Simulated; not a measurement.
Computed with DFT PBE, scalar-relativistic, plane waves, PAW. Settings: cutoff 420 eV, Γ-centred meshes spaced at most about 0.3 Å⁻¹, and about 0.25 Å⁻¹ or finer for metals (2π included), Gaussian smearing. No spin polarisation.

Each guess is relaxed in cell and atoms at zero pressure, on a coarse mesh first where it starts far from rest and then on a converged one. The steps can't lower the symmetry of the start, but it can rise. Energies are static (0 K, no zero-point motion).

Two unrelaxed guesses for BeB2P3:

Guess 1.

```xyz
6
Lattice="3.1483 0.0000 0.0000 -1.5741 2.7265 0.0000 0.0000 0.0000 7.8986" Properties=species:S:1:pos:R:3 pbc="T T T"
Be    1.5742    0.9088    6.9161
B     0.0000    0.0000    1.8694
B     0.0000    1.8177    4.2944
P     0.0000    0.0000    0.0000
P     0.0000    1.8177    2.4249
P     1.5742    0.9088    4.8500
```

Guess 2.

```xyz
6
Lattice="1.8180 -3.2000 0.0000 1.8180 3.2000 0.0000 -0.1923 0.0000 7.0111" Properties=species:S:1:pos:R:3 pbc="T T T"
Be    1.8180   -1.0001    0.0000
B     1.4841    1.0910    1.6749
B     1.9596    1.0910    5.3362
P     1.7218   -1.1233    3.5056
P     1.8180    3.0826    0.0000
P     1.7218   -3.1411    3.5056
```

Question: Which guess leads to the lower structure, and by how much?

Answer: Guess 1 ends lower, by 0.66 eV/atom. Guess 1: P3m1 at 11.3 Å³/atom → P3m1 at 12.7 Å³/atom; Guess 2: C2 at 13.6 Å³/atom → Amm2 at 14.0 Å³/atom. The shortest distance is 1.93 Å (B–P) in the end of guess 1 and 1.88 Å (B–P) in the end of guess 2. The end of guess 2 holds P–P nets (shortest 2.28 Å); in the end of guess 1 the shortest P–P distance is 3.21 Å. End of guess 1. Conventional cell: a = 3.235 Å, c = 8.395 Å. Be is surrounded by 4 P at 2.12–2.13 Å; B on its first site is surrounded by 4 P at 1.93–1.99 Å; P on its first site is surrounded by 1 B at 1.93 Å and 3 Be at 2.13 Å; 3 more sites not described. End of guess 2. Conventional cell: a = 6.106 Å, b = 3.572 Å, c = 7.680 Å. Be is surrounded by 2 B at 2.13 Å, 2 P at 2.26 Å and 1 P at 2.45 Å; B is surrounded by 3 P at 1.88–1.92 Å and 1 Be at 2.13 Å; P on its first site is surrounded by 2 B at 1.90 Å and 3 P at 2.28–2.42 Å; 2 more sites not described.

Ends held by symmetry can be saddle points. In P3m1, Amm2 an odd number of electrons in the primitive cell allows no gap without spin; a larger cell or a magnetic state could open one.
